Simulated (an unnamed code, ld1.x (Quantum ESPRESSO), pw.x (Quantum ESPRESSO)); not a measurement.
From atom to crystal: TM potential for iridium

```
Element                 : Ir (Z = 77)
Generator               : ld1.x (Quantum ESPRESSO) 7.5
Type                    : norm-conserving Troullier–Martins (Kleinman–Bylander form)
Functional              : LDA (PW92)
Relativity              : scalar-relativistic
Frozen core             : [Xe] 4f14
Valence charge          : 9
Reference configuration : 5d7 6s2 6p0
Partial waves           : 6s (bound): rc 2.45 bohr; 5d (bound): rc 2.10 bohr; 6p (bound, empty): rc 2.95 bohr
Local potential         : the p channel
Core correction         : Bessel-smoothed model core inside 1.55 bohr
```

Atomic tests: cutoffs needed: 40 Ry and 45 Ry (the cutoffs (Ry, on a coarse ladder) from which the occupation-weighted sum of valence levels, in a spherical-Bessel basis at the reference potential, stays within 10 and 1 mRy of its value at 400 Ry); ghost test: no extra level below or beside the all-electron valence levels (s, d, p, f tested) (spherical-Bessel basis up to 400 Ry, 20 bohr box); largest excitation error: -271 meV (all-electron minus pseudo) for 5d6 6s0 6p0, out of 7 test configurations.

Crystal test: sc Ir in pw.x 7.5, no spin, 13³ k-points, Fermi–Dirac smearing 0.01 Ry, cutoffs 55/220 Ry. The reference is all-electron LAPW (unnamed code) with the same functional, mesh and smearing; V0 and B0 come from Birch–Murnaghan fits to the pressures at five volumes. Errors are pseudo minus all-electron; Δ is the rms difference of the E(V) curves that follow from these fits, minima aligned, over ±6 % about the mean V0. Mesh and smearing are coarse, so the numbers serve the comparison and aren't converged zero-temperature values; the lattice is a test structure that the element need not adopt.

| V (Å³/atom) | P all-electron (GPa) | P pseudo (GPa) |
| --- | --- | --- |
| 15.253 | 19.40 | 71.16 |
| 15.655 | 10.09 | 56.49 |
| 16.056 | 2.06 | 43.74 |
| 16.457 | -4.87 | 32.65 |
| 16.859 | -10.85 | 23.00 |

All-electron: a0 = 2.529 Å (V0 = 16.17 Å³/atom), B0 = 288.0 GPa.

Pseudopotential: mean pressure error (GPa): +42.24. The pressure does not cross zero within the volumes sampled, so no fit is given. The largest radius (2.95 bohr) exceeds half the bond length (2.38 bohr), so the spheres overlap, which is one possible source of error among others. This is a poor potential for the solid.

Question: At the middle volume, how do free energy and pressure move when the wave cutoff is lowered (ecutrho kept at four times it)?

Answer:

```json
{"cutoff (Ry)": "25", "shift of F (meV/atom)": "+3654.5", "shift of P (GPa)": "-154.15"}
{"cutoff (Ry)": "33", "shift of F (meV/atom)": "+345.9", "shift of P (GPa)": "-24.59"}
{"cutoff (Ry)": "44", "shift of F (meV/atom)": "+3.4", "shift of P (GPa)": "-0.27"}
```

The run at the middle volume (84 k-points, 6 iterations) took about 5 s on one core of a shared host (Neoverse-V2, 96 threads, 742 GiB, load 71).
